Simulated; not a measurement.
Level of theory: DFT, PBE, scalar-relativistic, collinear spin; plane waves to 420 eV with PAW datasets, 10×10×10 k-mesh, Gaussian smearing of 0.05 eV; PAW files: the program's generated set soft_2.

A crystal of composition XBr3, relaxed at this level of theory, gives this pattern between 10° and 80°.

Cu Kα1 powder pattern (kinematic, no thermal factors).
2θ (°) (relative intensity): 20.61 (7), 23.84 (4), 33.98 (100), 40.07 (4), 41.93 (1), 48.81 (18), 53.52 (2), 55.03 (2), 60.80 (36), 64.92 (1), 71.51 (11), 75.34 (1)

Which lattice and cell does the pattern come from?

Cubic, space group Fm-3m (No. 225), a = 7.457 Å, b = 7.457 Å, c = 7.457 Å, α = 90.00°, β = 90.00°, γ = 90.00°. The line positions fix the lattice at most, not the space group, and lines under 1 % of the strongest aren't listed; this is the group of the computed cell.

The calculation on XBr3, where X is one element, gave:

```
Band gap                                              : 0.41 eV
Smallest direct gap                                   : 0.44 eV (over both spins)
Magnetic state                                        : ferromagnetic
Site spin moments                                     : X 6.86; Br 0.06 μB
Spin moment of the cell                               : 7.00 μB
Bader charges                                         : X 1.95; Br -0.60, -0.68 e
f electrons (orthogonalised atomic orbitals)          : X 7.22
Formation energy from the elements (0 K, uncorrected) : -1.33 eV/atom
Bulk modulus (Birch–Murnaghan)                        : 47 GPa
Pressure derivative B0′                               : 4.8
Elastically stable                                    : no (eigenvalue of -3.6 GPa)
```

Sites: X on 4a, Br on 4b, Br on 8c.

Which element is X?
A. Gd
B. Sm
C. Dy
D. Tb

A. X is Gd, so the compound is GdBr3.

The start was a prototype's sites filled with these elements. The Crystallography Open Database lists the compound in space group C2/m, so this is a trial structure.

Semilocal functionals without a U place occupied f levels too high and empty ones too low, so gaps that touch them come out too small. Scalar-relativistic only: spin–orbit splittings of the heavy atoms' levels are missing. The run wasn't fully tested for a lower electronic state. Site moments are of spin, integrated over atomic spheres. The moments were started parallel, and the real magnetic order may be another.

Cost: 9 of the runs behind this (inputs of 4 atoms) took 15 s to 4.3 min of wall time each (median 17 s), on 2 threads of Arm Neoverse V1. Of these: PBE single point (7 runs), 15 to 20 s each; PBE elastic-constant run, 4.3 min. Launch command: `dft run input.yaml --threads 2 --pin off --max-ram 2662MiB --backend cpu --events-out ev --progress --plain --runs-dir out`. Each time covers all that its run computed. The hosts were shared, so the times are rough. The program was a development build.
